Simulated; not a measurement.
## MgAu₃: rattling a relaxed structure

The cell was found from a proposed guess, not taken from experiment.

All numbers below come from DFT PBE, scalar-relativistic, plane waves, PAW. Cutoff 420 eV; k points 10×10×10 on the computed 8-atom cell (Γ-centred); Gaussian smearing, width 0.10 eV; no spin polarisation.

The cell below (8 atoms, space group I4/mmm (No. 139)) is relaxed within its symmetry.

```cif
data_structure
_symmetry_space_group_name_H-M 'P 1'
_symmetry_Int_Tables_number 1
_cell_length_a 8.7894
_cell_length_b 8.7894
_cell_length_c 8.7894
_cell_angle_alpha 152.762
_cell_angle_beta 152.762
_cell_angle_gamma 38.901
_cell_volume 141.99
loop_
_atom_site_label
_atom_site_type_symbol
_atom_site_fract_x
_atom_site_fract_y
_atom_site_fract_z
_atom_site_occupancy
Mg1 Mg 0.87259 0.87259 0.00000 1
Mg2 Mg 0.12741 0.12741 0.00000 1
Au1 Au 0.62321 0.62321 0.00000 1
Au2 Au 0.25000 0.75000 0.50000 1
Au3 Au 0.75000 0.25000 0.50000 1
Au4 Au 0.50000 0.00000 0.50000 1
Au5 Au 0.00000 0.50000 0.50000 1
Au6 Au 0.37679 0.37679 0.00000 1
```

For the test it was strained at random (σ = 1.5 % a component), the atoms were moved at random (σ = 0.15 Å), and all was relaxed again on a coarse 6×6×6 mesh (in the run’s order of axes) with 0.20 eV smearing, with no symmetry imposed.

Spin–orbit coupling, which can matter for Au, is left out.

Q: Does it come back?

A: It returns, within 1 meV/atom of the unmoved cell on that mesh and with the same symmetry when read at 0.1 Å. No instability shows in this cell; modes of other wave vectors, which need another repeat, aren't tested.

Wall times with 8 atoms in the input, where recorded: PBE single point, 15 s; PBE cell relaxation (2 runs), 4.2 to 9.8 min each. They ran on one thread of Intel Xeon Platinum 8259CL (Skylake/Cascade Lake). Launch command: `dft run input.yaml --threads 1 --pin off --max-ram 2560MiB --backend cpu --events-out ev --progress --plain --runs-dir out`. Each time covers all that its run computed. The hosts were shared, and the program was a development build.
